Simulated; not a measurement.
Theory: DFT PBE, scalar-relativistic, plane waves, PAW. All cells share a 420 eV cutoff and Γ-centred k meshes spaced at most about 0.3 Å⁻¹ (about 0.25 or finer for metals, 2π included). No spin polarisation.

All energies are static (0 K, no zero-point motion).

Two forms of Ca2Al2O were relaxed alike.

A.

```xyz
5
Lattice="4.4173 0.0000 0.0000 0.0000 4.4173 0.0000 0.0000 0.0000 6.6283" Properties=species:S:1:pos:R:3 pbc="T T T"
Ca    2.2086    0.0000    0.0000
Ca    0.0000    2.2086    0.0000
Al    2.2086    0.0000    3.3142
Al    0.0000    2.2086    3.3142
O     2.2086    2.2086    0.0000
```

B.

```xyz
5
Lattice="3.4651 0.0000 0.0000 -1.7325 3.0008 0.0000 0.0000 0.0000 9.6281" Properties=species:S:1:pos:R:3 pbc="T T T"
Ca    0.0000    2.0006    3.4306
Ca    1.7325    1.0003    6.1975
Al    0.0000    2.0006    8.6825
Al    1.7325    1.0003    0.9457
O     0.0000    0.0000    4.8141
```

Question: Which would you expect to be lower, and how large is the difference?

Answer: B is lower, by 0.57 eV/atom. A has space group P4/mmm (No. 123), 25.9 Å³/atom and no gap on its mesh; B has space group P-3m1 (No. 164), 20.0 Å³/atom and no gap. Counting Al or Ca atoms around O (for each partner element, those within 1.25 times its shortest distance or 1.15 times the sum of covalent radii, where it is the nearest in units of that sum or under 1.3), A has O 4 and B has O 6. The denser one is the lower, and pressure would at first widen the difference. Both come from invented guesses.

A magnetic state wasn't ruled out in cells without spin, among them P4/mmm, P-3m1. Cells relaxed within their symmetry can be saddle points.
